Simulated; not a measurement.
# Zr₂N: stable or not

The structure comes from a generated guess, relaxed at this level; another structure or a mixture of phases may lie lower.

Theory: DFT PBE, scalar-relativistic, plane waves, PAW. Settings of the last relaxation (3-atom cell): 420 eV, 14×14×10 k points, Gaussian smearing of 0.10 eV, no spin polarisation.

```
CELL_PARAMETERS angstrom
3.26730 0.00000 0.00000
0.00000 3.26730 0.00000
0.00000 0.00000 4.50426
ATOMIC_POSITIONS crystal
Zr 0.50000 0.50000 0.00000
Zr 0.00000 0.00000 0.50000
N 0.50000 0.50000 0.50000
```

The zero of energy is the elements' standard structures at the same level (N₂ as a molecule); no fitted shifts are applied.

Problem. These tests were run: energy against the elements; random kick, then relaxation without symmetry; phonons on a 2×2×2 q mesh. What do they show?

Solution.

| test | result |
| --- | --- |
| energy against the elements | −1.16 eV/atom |
| random kick, then relaxation without symmetry | returns |
| phonons on a 2×2×2 q mesh | no imaginary mode on the mesh |

It fails none of these tests. Whether a mixture of other phases lies lower isn't tested here.

The kick test ran on a coarse mesh. The run for the phonons used a 14×14×10 k mesh and Fermi–Dirac smearing of 0.15 eV.

Wall time of the runs, where recorded: PBE single point (2 runs, 3 atoms), 1.2 to 5 s each; PBE cell relaxation (3 atoms), 19 s; PBE phonon run, 17 min. They ran on one thread of Arm Neoverse V2. Each time covers all that its run computed. The hosts were shared, and the program was a development build.
